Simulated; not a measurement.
A relaxed cell of ZnHg₃O₄ is given with its symmetry left out. The cell was found from a structure generator's guess, not taken from experiment.

These are results of an electronic-structure code, DFT PBE, scalar-relativistic, plane waves, PAW, not measurements. Cutoff 420 eV, Γ-centred mesh, Gaussian smearing, no spin polarisation.

```
Zn Hg O
1.0
     3.29568    0.00000    0.00000
    -1.64784    2.85414    0.00000
     0.00000    0.00000   11.76588
Zn Hg O
1 3 4
Direct
  0.00000 0.00000 0.00000
  0.00000 0.00000 0.76330
  0.00000 0.00000 0.23670
  0.00000 0.00000 0.50000
  0.33333 0.66667 0.63207
  0.66667 0.33333 0.90259
  0.33333 0.66667 0.09741
  0.66667 0.33333 0.36793
```

The zero of energy is the elements' standard structures at the same level (O₂ as a molecule); no fitted shifts are applied. The references include crystalline Hg.

(1) Find its symmetry and describe it.

(2) How far does it lie from the elements in energy?

(3) Is it a metal?

(4) From what recipe could a structure generator have reached it?

## Answers

(1) P-3m1 (No. 164). Conventional cell: a = 3.296 Å, c = 11.766 Å. Zn has 6 O at 2.22 Å and 2 Hg at 2.79 Å; Hg on a site of symmetry 3m has 6 O at 2.45–2.51 Å and 1 Zn at 2.79 Å; Hg on a site of symmetry -3m has 6 O at 2.46 Å; O on its first site is surrounded by 6 Hg at 2.45–2.46 Å; 1 more site not described.

(2) −0.30 eV/atom. A negative formation energy is needed for stability but isn't enough: competing phases decide.

(3) There is no gap on the 12×12×4 mesh, but valence and conduction bands overlap by only 0.20 eV, so at this level it is a semimetal.

(4) One such recipe: close-packed anion layers stacked ABAB, next cell at A, with sites between them filled layer by layer (P-3m1, No. 164). Other recipes can lead to the same cell.

The last run used a 12×12×4 mesh (in the run's order of axes) for its 8-atom cell and Gaussian smearing of 0.10 eV. Spin–orbit coupling, which can matter for Hg, is left out. A structure relaxed within its symmetry needn't be a true minimum.

Wall-clock times with 8 atoms in the input, where recorded: PBE single point, 8.6 s; PBE cell relaxation (2 runs), 72 s to 2.3 min each. They ran on one thread of Arm Neoverse N1. Launch command: `dft run input.yaml --threads 1 --pin off --max-ram 2560MiB --backend cpu --events-out ev --progress --plain --runs-dir out`. This isn't a like-for-like benchmark. The hosts were shared with other jobs. The program was a development build.
